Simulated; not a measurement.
Level of theory: DFT PBE, scalar-relativistic, plane waves, PAW. All cells share a 420 eV cutoff and Γ-centred k meshes spaced at most about 0.3 Å⁻¹ (about 0.25 or finer for metals, 2π included). No spin polarisation.

These are static total energies at zero pressure.

Two forms of Ti₄GaSi₂As₃ were relaxed alike.

A.

```
CELL_PARAMETERS angstrom
2.56720 -2.56318 0.00000
2.56720 2.56318 0.00000
-1.22883 0.00000 13.24424
ATOMIC_POSITIONS crystal
Ti 0.02292 0.39332 0.34451
Ti 0.38529 0.02038 0.84969
Ti 0.60668 0.97708 0.65549
Ti 0.97962 0.61471 0.15031
Ga 0.56166 0.43834 0.50000
Si 0.50133 0.99872 0.25207
Si 0.00128 0.49867 0.74793
As 0.93528 0.06472 0.00000
As 0.06225 0.93775 0.50000
As 0.43903 0.56097 0.00000
```

B.

```
CELL_PARAMETERS angstrom
3.56500 0.00000 0.00000
0.00000 3.56500 0.00000
0.00000 0.00000 13.45099
ATOMIC_POSITIONS crystal
Ti 0.00000 0.50000 0.84581
Ti 0.50000 0.00000 0.35243
Ti 0.50000 0.00000 0.15419
Ti 0.00000 0.50000 0.64757
Ga 0.50000 0.50000 0.00000
Si 0.50000 0.00000 0.75070
Si 0.00000 0.50000 0.24930
As 0.00000 0.00000 0.50000
As 0.00000 0.00000 0.00000
As 0.50000 0.50000 0.50000
```

**Question.** Which is lower in energy, and by how much?

**Answer.** A is lower, by 29 meV/atom. A has space group C2 (No. 5), 17.4 Å³/atom and no gap on its mesh; B has space group P-4m2 (No. 115), 17.1 Å³/atom and no gap. Counting As or Si atoms around Ga and Ti (for each partner element, those within 1.25 times its shortest distance or 1.15 times the sum of covalent radii, where it is the nearest in units of that sum or under 1.3; a plus sign parts groups by distance over the sum of covalent radii; a slash parts the counts of unlike sites), A has Ti 4+2/6+2, Ga 4 and B has Ti 6/8, Ga 4. A and B both hold As–As nets. Origin: A, invented, then shaken at random and relaxed again; B, invented. Shaken at random and relaxed again, B falls into A, 29 meV/atom lower, so it is a saddle point or a shallow minimum.

For metals, differences of a few meV/atom aren't resolved. Cells without such a test can be saddle points.
